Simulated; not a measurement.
## Relaxation: NaRuN$_{2}$

input.yaml:

```yaml
crystal:
  lattice:
    - [0.0, 2.948929, 0.0]
    - [2.747865, -1.474464, 0.0]
    - [-0.729334, 1.474464, -5.398808]
  atoms:
    - { symbol: "N", position: [0.278, 0.761, 0.205] }
    - { symbol: "N", position: [0.722, 0.239, 0.795] }
    - { symbol: Ru, position: [0.0, 0.0, 0.0] }
    - { symbol: Na, position: [0.5, 0.5, 0.5] }
  symmetry: { tolerance: 0.0003 }
kpoints:
  mp_grid: { grid: [7, 7, 7], shift: [0, 0, 0] }
magnetization:
  spin_polarized: false
scf:
  occupations: { method: fermi_dirac }
  lower_state_search: "off"
hamiltonian:
  pseudopotentials: { kind: paw }
  xc: pbe
basis:
  ecutwfc: 420
  fft_grid_basis: typed
relax:
  max_steps: 60
  cell: { p_target: 0.0 }
  f_tol: 0.03
output:
  forces: true
  stress: true
  eigenvalues: true
  bader: true
  populations: true
  elf: true
  write_potential: true
  volumetric_format: npy
  dos:
    e_range: [-12, 8]
    de: 0.05
    projected: { site_lists: { "N": ["N"], Na: [Na], Ru: [Ru] } }
  write_density: true
checkpoint:
  read: saved_state
```

The command:

```bash
dft run input.yaml --threads 2 --pin off --max-ram 2560MiB --backend cpu --events-out ev --progress --plain --runs-dir out
```

Origin of the cell: a known structure type with other elements, at an estimated volume, so it need not be a known compound.

The smearing width isn't typed, so it takes its default of 0.1 eV.

The saved state is a converged single point of the same cell.

Steps («new basis» is an SCF on plane waves selected anew at the same cell):

| step | ΔF (meV/atom) | max force component (eV/Å) | P (GPa) | volume (Å³) | SCF iterations | step was |
| --- | --- | --- | --- | --- | --- | --- |
| 1 | 0.0 | 0.673 | 0.22 | 43.75 | 4 | accepted |
| 2 | -31.5 | 0.532 | 1.19 | 43.98 | 6 | accepted |
| 3 | -43.4 | 0.285 | -0.53 | 44.78 | 6 | accepted |
| 4 | -47.2 | 0.073 | -1.04 | 44.53 | 5 | accepted |
| 5 | -47.7 | 0.065 | 0.84 | 44.15 | 5 | accepted |
| 6 | -47.9 | 0.012 | 0.09 | 44.29 | 5 | accepted |
| 7 | -47.9 | 0.011 | -0.11 | 44.31 | 4 | accepted |
| 8 | -48.0 | 0.005 | -0.01 | 44.29 | 4 | accepted |
| 9 | -48.0 | 0.004 | -0.01 | 44.29 | 4 | accepted |
| 10 | -48.0 | 0.000 | 0.00 | 44.29 | 4 | accepted |
| 11 | -48.9 | 0.002 | 0.12 | 44.29 | 6 | new basis |
| 12 | -48.9 | 0.002 | 0.03 | 44.33 | 4 | accepted |
| 13 | -49.0 | 0.002 | 0.03 | 44.33 | 5 | new basis |

The starting structure.

Space group C2/m (No. 12); the run's cell has a = 2.949 Å, b = 3.118 Å, c = 5.644 Å, α = 103.73°, β = 74.86°, γ = 118.22°. Shortest distances: N–Ru 2.01 Å, N–Na 2.36 Å, N–N 2.74 Å, Ru–Ru 2.95 Å, Na–Na 2.95 Å, Na–Ru 3.21 Å.

After:

Space group C2/m (No. 12); the run's cell has a = 2.955 Å, b = 3.077 Å, c = 5.843 Å, α = 105.99°, β = 75.35°, γ = 118.70°. Shortest distances: N–Ru 2.05 Å, N–Na 2.44 Å, N–N 2.73 Å, Ru–Ru 2.95 Å, Na–Na 2.95 Å, Na–Ru 3.26 Å.

```
CELL_PARAMETERS angstrom
0.00000 2.95474 0.00000
2.69762 -1.47737 0.07690
-0.86708 1.47737 -5.58610
ATOMIC_POSITIONS crystal
N 0.26594 0.72487 0.19298
N 0.73406 0.27513 0.80702
Ru 0.00000 0.00000 0.00000
Na 0.50000 0.50000 0.50000
```

```
Free energy lowered by                                                                 : 49.0 meV/atom
Volume change                                                                          : 1.33 %
Final pressure                                                                         : 0.03 GPa
Relaxation steps listed                                                                : 13
Formation energy (elements under the same functional, gases as molecules, uncorrected) : 0.307 eV/atom
```

Caveats: no moments, though an odd count or open d shells may carry them; the k mesh is coarse if the cell is a metal; the relaxation held the start's symmetry, so the end may be a saddle point.

The run took 58 s on 2 threads of Intel(R) Xeon(R) Platinum 8259CL CPU @ 2.50GHz (Skylake/Cascade Lake) (shared host), peak memory 0.48 GiB, from a saved density.
